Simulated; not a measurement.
# Mo3W2: stable or not

The structure comes from a generated guess, relaxed at this level; another structure or a mixture of phases may lie lower.

All numbers below come from DFT PBE, scalar-relativistic, plane waves, PAW. Settings of the last relaxation (5-atom cell): 420 eV, 16×16×16 k points, Gaussian smearing of 0.10 eV, no spin polarisation.

```
CELL_PARAMETERS angstrom
-1.58502 1.58502 7.92641
1.58502 -1.58502 7.92641
1.58502 1.58502 -7.92641
ATOMIC_POSITIONS crystal
Mo 0.90054 0.90054 0.00000
Mo 0.50000 0.50000 0.00000
Mo 0.09946 0.09946 0.00000
W 0.69958 0.69958 0.00000
W 0.30042 0.30042 0.00000
```

The zero of energy is the elements' standard structures at the same level; no fitted shifts are applied.

Question: These tests were run: energy against the elements; phonons at Γ. What do they show?

Answer:

| test | result |
| --- | --- |
| energy against the elements | 0.00 eV/atom |
| phonons at Γ | lowest optical mode 118 cm⁻¹ |

It fails none of these tests outright. Whether a mixture of other phases lies lower isn't tested here. Phonons away from Γ weren't computed. Undecided within the accuracy: energy against the elements.

The k mesh leaves some 4 meV/atom of noise in the energy of each metallic cell. These runs have no spin–orbit coupling, which can matter for W. The run for the phonons used a 16×16×16 k mesh and Fermi–Dirac smearing of 0.15 eV.

Wall time of the runs, where recorded: PBE single point (2 runs, 5 atoms), 2.7 to 14 s each; PBE cell relaxation (2 runs, 5 atoms), 53 to 72 s each; PBE phonon run, 22 min. They ran on 4 threads of Intel Xeon Platinum 8375C (Ice Lake). This isn't a like-for-like benchmark. The hosts were shared with other jobs. The program was a development build.
